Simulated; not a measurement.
These are results of DFT PBE, scalar-relativistic, plane waves, PAW, and for the lanthanide a 4f-in-core norm-conserving potential, in the program, not measurements. All cells share a 690 eV cutoff and Γ-centred k meshes spaced at most about 0.3 Å⁻¹ (about 0.25 or finer for metals, 2π included). No spin polarisation.

Each guess is relaxed in cell and atoms at zero pressure, on a coarse mesh first where it starts far from rest and then on a converged one. The steps can't lower the symmetry of the start, but it can rise. Energies are static (0 K, no zero-point motion).

Two unrelaxed guesses for Tb₄S:

A.

Space group P-43m (No. 215). a = 5.190 Å, b = 5.190 Å, c = 5.190 Å, α = 90.00°, β = 90.00°, γ = 90.00°
```tsv
atom	site	symmetry	x	y	z
Tb	4e	.3m	0.2500	0.2500	0.2500
S	1a	-43m	0.0000	0.0000	0.0000
```

B.

Space group I-43m (No. 217). a = 6.990 Å, b = 6.990 Å, c = 6.990 Å, α = 90.00°, β = 90.00°, γ = 90.00°
```tsv
atom	site	symmetry	x	y	z
Tb	8c	.3m	0.3732	0.3732	0.6268
S	2a	-43m	0.0000	0.0000	0.0000
```

Question: Which guess leads to the lower structure, and by how much?

Answer: A ends lower, by 75 meV/atom. A: P-43m at 28.0 Å³/atom → P-43m at 33.6 Å³/atom; B: I-43m at 34.2 Å³/atom → Im-3m at 28.7 Å³/atom. Counting Tb atoms around S (those within 1.25 times the shortest such distance or 1.15 times the sum of covalent radii, 1.27 where that leaves under three), the end of A has S 4 and the end of B has S 8. End of A. Conventional cell: a = 5.519 Å. Tb has 1 S at 2.57 Å, 3 Tb at 3.61 Å, 6 Tb at 3.91 Å and 3 Tb at 4.19 Å; S is surrounded by 4 Tb at 2.57 Å. End of B. Conventional cell: a = 6.600 Å. Tb has 2 S at 2.86 Å and 6 Tb at 3.30 Å; S has 8 Tb at 2.86 Å.

Ends held by symmetry can be saddle points. Neither end is the lowest form computed: that has space group Pm-3m (No. 221) and lies 0.33 eV/atom below the better end. Some types were kept out of the candidates beforehand, so the set may lack a known form.

The lanthanide is trivalent by construction, without f bands, f moments or other valences.
